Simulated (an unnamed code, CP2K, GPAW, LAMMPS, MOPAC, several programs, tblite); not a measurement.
# What each method gives for Cd2TeSe (ordering on wurtzite)

Cd2TeSe, ordered on the wurtzite lattice (P3m1) with 4 atoms a cell, relaxed with r2SCAN in the unnamed code, was computed with several methods. It is trigonal, P3m1 (No. 156); a = 4.489 Å, c = 7.341 Å in the conventional setting, 32.03 Å³ an atom. Around Se lie 4 Cd at 2.66–2.71 Å; around Te lie 4 Cd at 2.80–2.84 Å; around Cd lie 1 Se at 2.66 Å and 3 Te at 2.80 Å; around Cd lie 3 Se at 2.71 Å and 1 Te at 2.84 Å. Values at 0 K without nuclear motion; spin polarisation is off, and the phase may be a hypothetical one.

```yaml
crystal:
  lattice:
    - [4.48897, 0.00000, 0.00000]
    - [-2.24448, 3.88756, 0.00000]
    - [0.00000, 0.00000, 7.34109]
  atoms:
    - { symbol: Se, position: [0.66667, 0.33333, 0.00298] }
    - { symbol: Te, position: [0.33333, 0.66667, 0.49673] }
    - { symbol: Cd, position: [0.66667, 0.33333, 0.64099] }
    - { symbol: Cd, position: [0.33333, 0.66667, 0.10930] }
```

Gaps and times are for a single point on this cell; volume and bulk modulus come from each method's own relaxation or energy curve at fixed shape, which is too stiff where a cell has free coordinates or axes. Times are rough, from shared hosts (Arm Neoverse V1), and each method has its own mesh and cell size. A dagger marks a closed or tiny gap in a crystal that DFT finds insulating: a failure of the method or a wrong SCF state. A double dagger marks a value from a curve with shape and coordinates held. PM6 (MOPAC): levels, charges or heat of formation failed a check of plausibility, so no values are given. PM6 (MOPAC), PM7 (MOPAC), GFN1-xTB (tblite), GFN2-xTB (tblite) treat a cluster of cells at its zone centre, which samples few k points: where these miss a band edge, the gap comes out too large for that reason alone. Gaps from k meshes are read at a limited set of points (mesh, symmetry points, PBE's band edges), so each method's own least gap may be somewhat smaller. Force fields have no electrons; where one was fitted to this phase, its volume and modulus reflect the fit. xTB and the PM methods were fitted mostly to molecules, and can miss a solid's gap by electronvolts. Minimal bases can be far off for gaps. GLLB-SC's gap includes the derivative discontinuity. d marks a direct gap, i an indirect one (no mark: not told apart), a dash a value that wasn't computed or didn't pass its checks.

| method | kind | gap (eV) | own volume (Å³/atom) | bulk modulus (GPa) | atoms computed | processor time |
| --- | --- | --- | --- | --- | --- | --- |
| CdTeZnSeHgS0.sw (LAMMPS) | force field | – | 30.73 | 47‡ | 4 | – |
| CdTeSe.bop.table (LAMMPS) | force field | – | 30.67 | 42‡ | 4 | – |
| PM7 (MOPAC) | semi-empirical | 4.59 | 31.49‡ | 125‡ | 72 | – |
| PM6 (MOPAC) | semi-empirical | – | – | – | 72 | – |
| GFN1-xTB (tblite) | tight binding | 0.00† | 33.39‡ | 40‡ | 72 | – |
| GFN2-xTB (tblite) | tight binding | 2.01 | 34.82‡ | 26‡ | 72 | – |
| light PBE (260 eV and a coarse mesh) | light plane-wave | 0.21 d | – | – | 4 | 5.3 s |
| PBE/SZV (CP2K) | small basis | 0.44 d | 34.65‡ | 39‡ | 4 | – |
| PBE | semilocal | 0.21 d | 32.96 | 39‡ | 4 | 16 s |
| PBE/DZVP (CP2K) | small basis | 0.22 d | 33.46‡ | 39‡ | 4 | – |
| PBE/single zeta (GPAW) | small basis | 0.31 d | – | – | 4 | – |
| r2SCAN | semilocal | 0.66 d | 32.03 | 45‡ | 4 | 31 s |
| GLLB-SC (GPAW) | model potential | 0.77 | – | – | 4 | – |

Against r2SCAN (0.66 eV) and with closed or daggered gaps left aside, the nearest gap at the points sampled is that of GLLB-SC (GPAW) (+0.11 eV) and the farthest that of PM7 (MOPAC) (+3.93 eV). r2SCAN is only a yardstick of convenience: semilocal gaps usually lie below measured ones, which GLLB-SC and hybrids aim to mend.

Volumes against r2SCAN's: CdTeZnSeHgS0.sw (LAMMPS) -4.1 %, CdTeSe.bop.table (LAMMPS) -4.2 %, PBE +2.9 %.

Spin-orbit coupling is left out, which matters wherever the heavy atoms make up the band edges.
